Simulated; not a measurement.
**Na2P3HO9: Core-level photoemission**

Cell: a diffraction structure from the COD, its atoms then relaxed with PBE in this cell; a hole's nearest image is 7.1 Å away.

```cif
data_Na2P3HO9
_symmetry_space_group_name_H-M 'P-1'
_symmetry_Int_Tables_number 2
_cell_length_a 7.1290
_cell_length_b 7.7880
_cell_length_c 7.8090
_cell_angle_alpha 81.940
_cell_angle_beta 63.310
_cell_angle_gamma 76.590
loop_
_atom_site_label
_atom_site_type_symbol
_atom_site_symmetry_multiplicity
_atom_site_Wyckoff_symbol
_atom_site_fract_x
_atom_site_fract_y
_atom_site_fract_z
Na1 Na 2 i 0.4846 0.8560 0.3524
Na3 Na 2 i 0.9916 0.8396 0.3476
H5 H 2 i 0.5452 0.2286 0.9916
P7 P 2 i 0.8171 0.4565 0.3763
P9 P 2 i 0.7821 0.2095 0.1562
P11 P 2 i 0.1900 0.2092 0.1564
O13 O 2 i 0.2777 0.5967 0.7624
O15 O 2 i 0.0437 0.1691 0.0637
O17 O 2 i 0.0773 0.4029 0.2359
O19 O 2 i 0.7627 0.3361 0.5511
O21 O 2 i 0.2344 0.3478 0.6153
O23 O 2 i 0.7349 0.2277 0.9838
O25 O 2 i 0.6983 0.0730 0.3118
O27 O 2 i 0.3987 0.2264 0.9775
O29 O 2 i 0.2008 0.0744 0.3096
```

One atom of each set is listed.

Level of theory: DFT, PBE, plane waves and PAW, scalar-relativistic, 420 eV cutoff, Γ-centred 3×3×3 k-points, fixed occupations.

Each value is a total-energy difference between the cell with one core hole and the ground state (ΔSCF), counted from the top of the valence band. The cell with the hole is spin-polarised, as the shell with the hole is left with one unpaired spin. The periodic images are corrected with the calculated ε∞ = 2.45, 2.32, 2.29.

Ground-state potentials at the P nuclei, against atom 7:

```json
{"atom": "9", "first shell": "4 O at 1.50–1.64 Å", "ΔV (V)": "0.49"}
{"atom": "11", "first shell": "4 O at 1.49–1.61 Å", "ΔV (V)": "0.77"}
{"atom": "7", "first shell": "4 O at 1.49–1.66 Å", "ΔV (V)": "0.00"}
```

Task: The potential gives the initial-state shift. What are the full P 2p shifts against atom 7, with the screening of the hole?

Result: atom 9: 0.55 eV (final-state part 0.06 eV); atom 11: 0.95 eV (final-state part 0.18 eV).

The program doubts some values: the hole's higher moments are large; the potential far from the hole hasn't levelled off. Shifts between sites are good to a few tenths of an eV; absolute PBE values can be off by an eV or more. Multiplets, satellites and widths aren't calculated.

Time and hardware: the run behind this (30 atoms in its input) needed 6.1 min on 4 threads of Arm Neoverse V2. Launch command: `dft run input.yaml --threads 4 --pin off --max-ram 8192MiB --backend cpu --events-out ev --progress --plain --runs-dir out`. The host was shared, and the program was a development build.
